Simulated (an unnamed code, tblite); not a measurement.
## A script for MgBr₂ (GFN1-xTB)

These are simulated results from tblite 0.8.0, not measurements. The cell was built from a prototype and was relaxed with r2SCAN+rVV10 in plane waves (unnamed code). Not every such cell is a known phase. All runs are without spin polarisation.

The symmetry is R3m (No. 160, trigonal); a = 3.723 Å, c = 19.899 Å in the conventional setting, 26.54 Å³ an atom. Around Mg lie 6 Br at 2.72 Å; around Br lie 3 Mg at 2.72 Å.

tblite solves periodic systems at the zone centre alone, so the script builds a cluster of 3×3×1 conventional cells (81 atoms), which folds in a coarse mesh of k points.

run.py reads:

```python
import json
from ase import Atoms
from ase.build import make_supercell
from ase.units import Bohr, GPa, Hartree
from tblite.interface import Calculator

atoms = Atoms(['Mg', 'Br', 'Br'],
              cell=[[1.86146655, 1.07471821, 6.63309802], [-1.86146655, 1.07471821, 6.63309802], [0.0, -2.14943642, 6.63309802]],
              scaled_positions=[[-4.283e-06, -4.283e-06, -4.283e-06], [0.416879563, 0.416879563, 0.416879563], [0.249791387, 0.249791387, 0.249791387]],
              pbc=True)
cluster = make_supercell(atoms, [[0, 3, -3], [3, -3, 0], [-1, -1, -1]])
calc = Calculator('GFN1-xTB', cluster.numbers, cluster.positions / Bohr, lattice=cluster.cell[:] / Bohr, periodic=cluster.pbc)
calc.set('temperature', 0.02 / Hartree)
calc.set('max-iter', 150)
res = calc.singlepoint()
levels = res.get('orbital-energies') * Hartree
nv = round(res.get('orbital-occupations').sum() / 2)
cells = len(cluster) // len(atoms)
out = {'energy_per_cell': res.get('energy') * Hartree / cells, 'homo': levels[nv - 1], 'lumo': levels[nv],
       'stress': (-res.get('virial') * Hartree / cluster.get_volume() / GPa).tolist(), 'charges': res.get('charges')[:len(atoms)].tolist(), 'electrons': 2 * nv / cells}
json.dump(out, open('results.json', 'w'))
for key, value in out.items():
    print(key, value)
```

Command: `python run.py`.

The log:

```
------------------------------------------------------------
  cycle        total energy    energy error   density error
------------------------------------------------------------
      1     -225.9711214020  -2.2561892E+02   7.3182487E-01
      2     -229.7249401873  -3.7538188E+00   3.2783009E-01
      3     -231.0172543686  -1.2923142E+00   3.0884714E-01
      4     -232.2126929822  -1.1954386E+00   5.3671843E-02
      5     -232.3101795663  -9.7486584E-02   4.2577437E-03
      6     -232.3107778322  -5.9826584E-04   7.3121168E-04
      7     -232.3107946451  -1.6812901E-05   3.3836390E-04
      8     -232.3107972503  -2.6052168E-06   1.2467341E-04
      9     -232.3107976119  -3.6156760E-07   8.1529744E-05
     10     -232.3107978474  -2.3555202E-07   2.9831057E-06
------------------------------------------------------------

energy_per_cell -234.129585105744
homo -11.038865680238239
lumo -8.937813085276566
stress [[2.938209791053864, -2.105733049416327e-05, -2.5197113105381404e-07], [-2.105733049403299e-05, 2.938185654167359, -2.2247811581620302e-07], [-2.519711310597024e-07, -2.224781158389505e-07, -0.5160930896430943]]
charges [0.35108378280702923, -0.17558483976077102, -0.17549896730074271]
electrons 16.0
```

The cycle table is in hartree for the whole cluster, and the lines after it are in eV (the energy for one cell). The printed stress is in GPa and positive in compression, and the pressure is its mean diagonal.

GFN1-xTB gives a gap of 2.10 eV. On the same cell, plane-wave PBE (unnamed code, 8×8×8 k points and the special points) gives a gap of 3.50 eV and r2SCAN a gap of 4.26 eV; on shared hosts these took about 12 and 29 core-seconds on the 3-atom cell. Semilocal gaps usually lie below measured ones. xTB was fitted to molecules, so gaps, charges and pressures of solids can be far off, and the gap also depends on the size of the cluster.

The same script was run on cells scaled at fixed shape and fractional coordinates:

```json
{"volume (Å³/atom)": "23.35", "energy (meV/atom)": "100.0", "pressure (GPa, positive in compression)": "9.20", "gap (eV)": "2.32"}
{"volume (Å³/atom)": "24.95", "energy (meV/atom)": "31.8", "pressure (GPa, positive in compression)": "4.81", "gap (eV)": "2.21"}
{"volume (Å³/atom)": "26.54", "energy (meV/atom)": "0.0", "pressure (GPa, positive in compression)": "1.79", "gap (eV)": "2.10"}
{"volume (Å³/atom)": "28.13", "energy (meV/atom)": "-6.6", "pressure (GPa, positive in compression)": "-0.32", "gap (eV)": "1.99"}
{"volume (Å³/atom)": "29.72", "energy (meV/atom)": "4.3", "pressure (GPa, positive in compression)": "-1.80", "gap (eV)": "1.89"}
```

A Birch-Murnaghan fit puts the minimum at 27.85 Å³/atom, 4.9 % above the given cell, with a bulk modulus of 32.7 GPa at fixed shape.

xTB was fitted mostly to molecules, and a small cluster samples few k points, so gaps, pressures and kinks along a curve can be far from a solid's.

Spin-orbit coupling is left out.
